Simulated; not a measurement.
## Relaxing nickel (bcc)

Computed with DFT, r2SCAN, plane waves (500 eV) with PAW, scalar-relativistic. The PAW files were generated under PBE, with cores re-solved for the functional.

k-point mesh 11×11×11, Fermi-Dirac smearing 0.05 eV, starting moments 0.80, -0.80 μB. Cell and atoms relax.

Starting structure:

```yaml
crystal:
  lattice:
    - [2.79691, 0.00000, 0.00000]
    - [0.00000, 2.79691, 0.00000]
    - [0.00000, 0.00000, 2.79691]
  atoms:
    - { symbol: Ni, position: [0.00000, 0.00000, 0.00000] }
    - { symbol: Ni, position: [0.50000, 0.50000, 0.50000] }
```

**Question.** The pressure at the start is -9.5 GPa. By how much does the volume change?

**Answer.** From 10.94 to 10.44 Å³ per atom, -4.6 %. The final cell has a = 2.754 Å.

**Question.** How much energy does the relaxation gain?

**Answer.** 15.4 meV per atom.

**Question.** Which magnetic state does it end in?

**Answer.** non-magnetic.

The r2SCAN relaxation behind this (2 atoms in its input) needed 76 s of wall time on one thread of Intel Xeon Platinum 8259CL (Skylake/Cascade Lake). The host was shared, so the time is rough. The program was a development build.
